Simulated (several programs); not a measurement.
Many methods on one cell: BeSe (honeycomb monolayer)

A free-standing honeycomb monolayer of BeSe, relaxed with r2SCAN in the unnamed code, was computed with several methods. In-plane lattice: a = 3.656 Å, b = 3.656 Å, γ = 120.0°; thickness between the outer nuclei 0.00 Å. Around Be lie 3 Se at 2.11 Å; around Se lie 3 Be at 2.11 Å. All values are calculated for a non-magnetic cell, which may be hypothetical.

```cif
data_structure
_symmetry_space_group_name_H-M 'P 1'
_symmetry_Int_Tables_number 1
_cell_length_a 3.6555
_cell_length_b 3.6555
_cell_length_c 24.6000
_cell_angle_alpha 90.000
_cell_angle_beta 90.000
_cell_angle_gamma 120.000
_cell_volume 284.69
loop_
_atom_site_label
_atom_site_type_symbol
_atom_site_fract_x
_atom_site_fract_y
_atom_site_fract_z
_atom_site_occupancy
Be1 Be 0.33333 0.66667 0.33330 1
Se1 Se 0.66667 0.33333 0.33336 1
```
Periodic in the plane only; c spans the vacuum.

Gaps and times are for a single point on this cell. Times are rough, from shared hosts (AMD EPYC 7R13 Processor; Arm Neoverse N1; NVIDIA H100 80GB HBM3), and each method has its own mesh and cell size. PM6 (MOPAC), PM7 (MOPAC), GFN1-xTB (tblite), GFN2-xTB (tblite) treat a cluster of cells at its zone centre, which samples few k points: where these miss a band edge, the gap comes out too large for that reason alone. Gaps from k meshes are read at a limited set of points (mesh, symmetry points, PBE's band edges), so each method's own least gap may be somewhat smaller. xTB and the PM methods were fitted mostly to molecules, and can miss a solid's gap by electronvolts. Minimal bases can be far off for gaps. Times of the plane-wave ladder aren't listed, since it ran on unlike processors and cards. GLLB-SC's gap includes the derivative discontinuity. d marks a direct gap, i an indirect one (no mark: not told apart), a dash a value that wasn't computed or didn't pass its checks.

```json
{"method": "PM7 (MOPAC)", "kind": "semi-empirical", "gap (eV)": "5.46", "atoms computed": "cluster", "processor time": "–"}
{"method": "PM6 (MOPAC)", "kind": "semi-empirical", "gap (eV)": "4.72", "atoms computed": "cluster", "processor time": "–"}
{"method": "GFN1-xTB (tblite)", "kind": "tight binding", "gap (eV)": "2.98", "atoms computed": "cluster", "processor time": "–"}
{"method": "GFN2-xTB (tblite)", "kind": "tight binding", "gap (eV)": "3.79", "atoms computed": "cluster", "processor time": "–"}
{"method": "PBE/single zeta (GPAW)", "kind": "small basis", "gap (eV)": "3.25 i", "atoms computed": "2", "processor time": "–"}
{"method": "light PBE (260 eV and a coarse mesh)", "kind": "light plane-wave", "gap (eV)": "3.99 i", "atoms computed": "2", "processor time": "5.1 s"}
{"method": "PBE+SOC", "kind": "semilocal", "gap (eV)": "3.97 i", "atoms computed": "2", "processor time": "–"}
{"method": "LDA", "kind": "semilocal", "gap (eV)": "3.85 i", "atoms computed": "2", "processor time": "–"}
{"method": "PBE", "kind": "semilocal", "gap (eV)": "3.97 i", "atoms computed": "2", "processor time": "–"}
{"method": "HSE06", "kind": "hybrid", "gap (eV)": "4.97 i", "atoms computed": "2", "processor time": "–"}
{"method": "HSE06+SOC", "kind": "hybrid", "gap (eV)": "4.97 i", "atoms computed": "2", "processor time": "–"}
{"method": "PBE0", "kind": "hybrid", "gap (eV)": "5.70 i", "atoms computed": "2", "processor time": "–"}
{"method": "r2SCAN0", "kind": "hybrid", "gap (eV)": "6.07 i", "atoms computed": "2", "processor time": "–"}
{"method": "Hartree-Fock", "kind": "exact exchange", "gap (eV)": "9.48 i", "atoms computed": "2", "processor time": "–"}
{"method": "GLLB-SC (GPAW)", "kind": "model potential", "gap (eV)": "6.88", "atoms computed": "2", "processor time": "–"}
{"method": "r2SCAN", "kind": "semilocal", "gap (eV)": "4.56 i", "atoms computed": "2", "processor time": "–"}
```

Against HSE06 (4.97 eV) and with closed or daggered gaps left aside, the nearest gap at the points sampled is that of HSE06+SOC (0.00 eV) and the farthest that of Hartree-Fock (+4.51 eV). HSE06 is only a yardstick of convenience: for gaps this wide it usually falls short of measured ones, so a larger value can be the better one.

Only the rows marked +SOC include spin-orbit coupling.
